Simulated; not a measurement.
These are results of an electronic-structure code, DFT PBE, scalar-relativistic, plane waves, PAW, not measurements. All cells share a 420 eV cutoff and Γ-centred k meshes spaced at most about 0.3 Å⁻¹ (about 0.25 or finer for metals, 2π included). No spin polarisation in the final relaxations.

Temperature and zero-point effects are left out.

Compare these two cells of Mo3As, each relaxed at this level.

A.

Space group P6_3/mcm (No. 193). a = 5.414 Å, b = 5.414 Å, c = 5.124 Å, α = 90.00°, β = 90.00°, γ = 120.00°
| atom | site | symmetry | x | y | z |
| --- | --- | --- | --- | --- | --- |
| Mo | 6g | m2m | 0.5934 | 0.0000 | 0.7500 |
| As | 2b | -3.m | 0.0000 | 0.0000 | 0.5000 |

B.

Space group Im-3m (No. 229). a = 5.202 Å, b = 5.202 Å, c = 5.202 Å, α = 90.00°, β = 90.00°, γ = 90.00°
```csv
atom,site,symmetry,x,y,z
Mo,6b,4/mm.m,0.5000,0.0000,0.0000
As,2a,m-3m,0.0000,0.0000,0.0000
```

Question: Which is lower in energy, and by how much?

Answer: A is lower, by 0.36 eV/atom. A has space group P6_3/mcm (No. 193), 16.3 Å³/atom and no gap on its mesh; B has space group Im-3m (No. 229), 17.6 Å³/atom and no gap. A holds As–As chains (shortest 2.56 Å); in B the shortest As–As distance is 4.50 Å. The denser one is the lower, and pressure would at first widen the difference. Even the lower one lies +0.58 eV/atom against the reference forms of the elements (uncorrected), so neither is stable at this level. In A, around Mo lie 2 As at 2.55 Å, 6 Mo at 2.75–2.85 Å and 4 Mo at 3.38 Å; around As lie 6 Mo at 2.55 Å and 2 As at 2.56 Å. In B, Mo has 2 As at 2.60 Å and 4 Mo at 2.60 Å; As is surrounded by 6 Mo at 2.60 Å. Both come from invented guesses. A third cell relaxed alike, in P6_3/mmc, lies 0.46 eV/atom below the lower of the two.

Cells relaxed within their symmetry can be saddle points.

Cost: 3 of the runs behind this (PBE cell relaxation; inputs of 4 to 8 atoms) took 42 s to 4.2 min of wall time each, on one thread of Arm Neoverse V1. Launch command: `dft run input.yaml --threads 1 --pin off --max-ram 2560MiB --backend cpu --events-out ev --progress --plain --runs-dir out`. The hosts were shared, so the times are rough. The program was a development build.
